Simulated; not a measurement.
# ZrSi2 (MoSi2 type): a single-point run

The task is a single-point run on ZrSi2 (MoSi2 type). The structure is shown as the input types it.

Computed with an electronic-structure code (DFT PBE, scalar-relativistic, plane waves, PAW, unless a step's input says otherwise).

1 further run of the same task is left out (it didn't finish). Runs told in other sessions of the task aren't counted.

### Step 1. The starting structure

Symmetry: I4/mmm, No. 139, tetragonal system. Conventional cell: a = 3.288 Å, b = 3.288 Å, c = 9.170 Å, α = 90.00°, β = 90.00°, γ = 90.00°. Around Zr (site symmetry 4/mmm) lie 10 Si at 2.84 to 2.91 Å. Around Si (site symmetry 4mm) lie 4 Si at 2.57 Å and 5 Zr at 2.84 to 2.91 Å.

As a file:

```
Zr Si
1.0
    -1.64386    1.64386    4.58521
     1.64386   -1.64386    4.58521
     1.64386    1.64386   -4.58521
Zr Si
1 2
Cartesian
  0.0000 0.0000 0.0000
  0.0000 0.0000 2.8432
  0.0000 0.0000 6.3272
```

### Step 2. Running it

The input, input.yaml:

```yaml
crystal:
  lattice:
    - [-1.6438588907, 1.6438588907, 4.5852081499]
    - [1.6438588907, -1.6438588907, 4.5852081499]
    - [1.6438588907, 1.6438588907, -4.5852081499]
  atoms:
    - { symbol: Zr, position: [0.0, 0.0, 0.0] }
    - { symbol: Si, position: [0.3100427431, 0.3100427431, 0.0] }
    - { symbol: Si, position: [0.6899572569, 0.6899572569, 0.0] }
basis:
  ecutwfc: 420
  ecutrho_ratio: 4
kpoints:
  mp_grid: { grid: [14, 14, 14] }
hamiltonian:
  xc: pbe
scf:
  occupations: { method: methfessel_paxton, width: 5.0 }
  max_iter: 80
output:
  forces: true
  stress: true
```

On the command line:

```
$ dft run input.yaml --threads 2 --pin off --max-ram 2662MiB --backend cpu --events-out ev --progress --plain --runs-dir out
```

The program printed (excerpt; [...] marks lines left out):

```text
Warning: RAYON_NUM_THREADS=2 ignored (pool sized by the plan → 2); use --threads N
[...]
band count auto-derived: 29 (N_el = 20.0; filled up to band 10; 14 by the electrons, moments and atoms)
[...]
Pseudopotentials: kind: paw
Pseudopotential: Zr, paw, valence charge 12, recommended cutoff 420 eV (normal), Zr.paw
Pseudopotential: Si, paw, valence charge 4, recommended cutoff 420 eV (normal), Si.paw
Functional definition: PBE
[...]
Crystal: 3 atoms, lattice volume = 49.562 Å³
Basis set: ecut = 420 eV, 987 PW (Γ), FFT grids on a1+a3, a2+a3, a3, exchange–correlation on 48×48×72 points (8 copies of the dense FFT grid, shifted against one another)
Bands: 29, of which v1, the nominal top of the filled ones, is band 10 counted from 1 (9 counted from 0)
Symmetry: 16 space group operations
Space group: I4/mmm (ITA 139), of the structure as read, at distance tolerance 3.7e-5 Å
k-points: 244 of 2744
[...]
SCF iter   1: F=—  HF=-5456.850441 eV  |F-HF|=—  |Δ(HF+E_count)|=         —  Δρ=1.18e-2  dr2=8.76e-2  ethr=1.77e-3  ⟨swp⟩=5.2  Hψ=32238  notcnv=0
[...]
SCF iter   6: F=-5456.836918 eV  HF=-5456.836918 eV  |F-HF|=2.32e-9  |Δ(HF+E_count)|=   2.31e-9  S|Δr|=    0.00e0  Δρ=4.16e-6  dr2=9.18e-9  ethr=5.00e-10  ⟨swp⟩=4.0  Hψ=18642  notcnv=0
[...]
SCF converged after 6 iterations
Stability not checked: this state was not tested for a lower state beside it, because cold or Methfessel-Paxton smearing, or corrected tetrahedra, fill the levels in a way that the test cannot read (fill_not_monotonic; see scf.lower_state_search)
Free energy (F): -5456.836918 eV
[...]
E sigma→0 (E₀):  -5456.601452 eV
Entropy (-TS):   -0.941860 eV (-313.953 meV/atom)
Fermi energy:    12.883377 eV
[...]
--- Forces (eV/Å), atoms counted from 1 ---
  atom   1  Zr     0.00000000     0.00000000     0.00000000
  atom   2  Si     0.00000000    -0.00000000     0.30563752
  atom   3  Si    -0.00000000     0.00000000    -0.30563752
[...]
--- Stress (GPa, compression-positive) ---
        4.590924       0.000000       0.000000
        0.000000       4.590924       0.000000
        0.000000       0.000000       0.338078
  P = ⅓ Tr σ = 3.1733 GPa (31.733 kbar)
```

Run time: 7 s. Hardware: 2 threads of Arm Neoverse V1, shared host; peak memory 0.52 GiB.

### Step 3. Checking the result

The run converged and reported no error. Convergence says nothing about whether the input makes sense.

The suspect setting: scf.occupations.method is methfessel_paxton; scf.occupations.width is 5.0. Occupations are smeared over electronvolts, wider than many features of the bands.

Run again and compare: set scf.occupations.method to gaussian and scf.occupations.width to 0.05.

### Step 4. Second run, to compare

Other changes include scf.max_iter, kpoints.band_path, scf.n_extra_bands, output requests.

input.yaml, as its differences from that of step 2:

```diff
@@ -14,2 +14,9 @@
   mp_grid: { grid: [14, 14, 14] }
+  band_path:
+    path:
+      - [[0.0, 0.0, 0.0], [0.0, 0.0, 0.5], [0.25, 0.25, 0.25], [0.0, 0.5, 0.0], [0.0, 0.0, 0.0], [0.5, 0.5, -0.5], [0.28213298, 0.71786702, -0.28213298]]
+      - [[-0.28213298, 0.28213298, 0.28213298], [0.0, 0.0, 0.0]]
+      - [[0.0, 0.0, 0.5], [-0.06426595, 0.06426595, 0.5]]
+      - [[0.5, 0.5, -0.06426595], [0.5, 0.5, -0.5]]
+    npoints: 14
 hamiltonian:
@@ -17,4 +24,4 @@
 scf:
-  occupations: { method: methfessel_paxton, width: 5.0 }
-  max_iter: 80
+  occupations: { method: gaussian, width: 0.05 }
+  n_extra_bands: 12
 output:
@@ -22 +29,9 @@
   stress: true
+  eigenvalues: true
+  populations: true
+  dos: { projected: true, de: 0.02, nscf_kmesh: { grid: [21, 21, 21] } }
+  bader: true
+  write_density: true
+  write_potential: true
+  elf: true
+  volumetric_format: npy
```

On the command line:

```
$ dft run input.yaml --threads 2 --pin off --max-ram 2662MiB --backend cpu --events-out ev --progress --plain --runs-dir out
```

From the output:

```text
[...]
Basis set: ecut = 420 eV, 987 PW (Γ), exchange–correlation on 72×72×72 points (8 copies of the dense FFT grid, shifted against one another)
[...]
k-points: 244 of 2744
[...]
SCF iter   1: F=—  HF=-5456.634253 eV  |F-HF|=—  |Δ(HF+E_count)|=         —  Δρ=2.90e-3  dr2=3.89e-3  ethr=1.77e-3  ⟨swp⟩=5.0  Hψ=27217  notcnv=0  defer=76
preconditioner: auto → Kerker (q_TF=auto, 2.345 Å⁻¹)  [metal: Δε(μ)=0.006 eV  Ē_g=10.873 eV  σ=0.050 eV  W_gap=0.07  n_scr=10 (ndim 8)  ℏωp=18.3 eV  f_vac=0.000  D(μ)=2.38/eV (n_scr^D=24)]
SCF iter   2: F=—  HF=-5456.634204 eV  |F-HF|=—  |Δ(HF+E_count)|=   4.94e-5  Δρ=1.75e-3  dr2=1.53e-3  ethr=1.94e-5  ⟨swp⟩=1.0  Hψ=7322  notcnv=0  defer=697
[...]
SCF iter   5: F=—  HF=-5456.634248 eV  |F-HF|=—  |Δ(HF+E_count)|=   1.07e-7  Δρ=2.54e-5  dr2=5.94e-7  ethr=1.02e-8  ⟨swp⟩=1.9  Hψ=5678  notcnv=0  defer=697
SCF iter   6: F=-5456.634248 eV  HF=-5456.634248 eV  |F-HF|=1.18e-8  |Δ(HF+E_count)|=   8.48e-8  Δρ=3.80e-6  dr2=1.60e-8  ethr=5.00e-10  ⟨swp⟩=10.4  Hψ=32604  notcnv=0
[...]
SCF converged after 6 iterations
Free energy (F): -5456.634248 eV
[...]
E sigma→0 (E₀):  -5456.632781 eV
[...]
Fermi energy:    12.476265 eV
[...]
  P = ⅓ Tr σ = -0.0142 GPa (-0.142 kbar)
[...]
```

Wall time 36 s (2 threads of Arm Neoverse V1, shared host); peak memory 0.7 GiB.

Axes a, b and c in the maps are those of this run's conventional cell (a, b, c = 3.288, 3.288, 9.170 Å).

Density in a lattice plane of the grid's cell (edges 3.29 and 9.17 Å, at 0.000 of the third edge), which holds Zr and Si.

Values in e/Å³, 12 rows by 6 columns:
```
1.81 0.82 0.22 0.17 0.22 0.82
0.28 0.24 0.19 0.17 0.19 0.24
0.32 0.39 0.24 0.16 0.24 0.39
0.10 0.32 0.27 0.17 0.27 0.32
0.34 0.29 0.21 0.17 0.21 0.29
0.15 0.14 0.16 0.18 0.16 0.14
0.34 0.29 0.21 0.17 0.21 0.29
0.10 0.32 0.27 0.17 0.27 0.32
0.32 0.39 0.24 0.16 0.24 0.39
0.28 0.24 0.19 0.17 0.19 0.24
1.81 0.82 0.22 0.17 0.22 0.82
2.68 3.39 0.46 0.18 0.46 3.39
```
Columns run along the first of these edges and rows up along the second, over one cell in 6 and 12 even steps from the bottom left corner. Atoms in the plane (fractional): Zr at (0.00, 0.00), Si at (0.00, 0.31), Si at (0.00, 0.69).

ELF in the same plane.

Values, 12 rows by 6 columns:
```
0.72 0.44 0.18 0.41 0.18 0.44
0.47 0.43 0.32 0.26 0.32 0.43
0.46 0.61 0.40 0.14 0.40 0.60
0.46 0.47 0.56 0.26 0.56 0.47
0.75 0.73 0.54 0.41 0.54 0.73
0.31 0.29 0.31 0.35 0.31 0.29
0.75 0.73 0.54 0.41 0.54 0.73
0.46 0.47 0.56 0.26 0.56 0.47
0.46 0.60 0.40 0.14 0.40 0.61
0.47 0.43 0.32 0.26 0.32 0.43
0.72 0.44 0.18 0.41 0.18 0.44
0.00 0.78 0.34 0.35 0.34 0.78
```
Columns run along the first of these edges and rows up along the second, over one cell in 6 and 12 even steps from the bottom left corner. Atoms in the plane (fractional): Zr at (0.00, 0.00), Si at (0.00, 0.31), Si at (0.00, 0.69).

Both are smooth fields of the valence electrons: close to the nuclei they are not physical.

Outside the cores ELF peaks at 0.78 beside Si, off the lines to its neighbours, 1.0 Å from Si; 0.75 in the shell around Si, 0.9 Å from Si; 0.74 on the Si–Si line, 1.0 Å from Si.

```
       run     ending         energy change  pressure (GPa)  gap (eV)  force (eV/Å)  cycles  time
 first try  converged  +10.4 meV/atom (σ→0)             3.2      0.00          0.31       6   7 s
second try  converged                     0             0.0      0.00          0.00       6  36 s
```

### Step 5. Outcome

| quantity | value |
| --- | --- |
| first try | converged, 6 SCF cycles |
| fault in the input | smearing far too wide |
| second try | converged, 6 SCF cycles |
| energy (zero set by the potentials) | -5456.6342 eV |
| pressure | -0.01 GPa |
| gap on the mesh | none (metal on this mesh) |
| largest force | 0.002 eV/Å |

Both runs converge, but the first lies +10.4 meV/atom from the second (σ→0 energies, a poor extrapolation at such a width); in the second, the pressure goes from 3.2 to 0.0 GPa, the largest force goes from 0.31 to 0.00 eV/Å. The second, on usual settings, is the one to trust of the two, though its own convergence isn't tested here. The largest force in the second run is 0.002 eV/Å, so the atoms are close to their relaxed places.
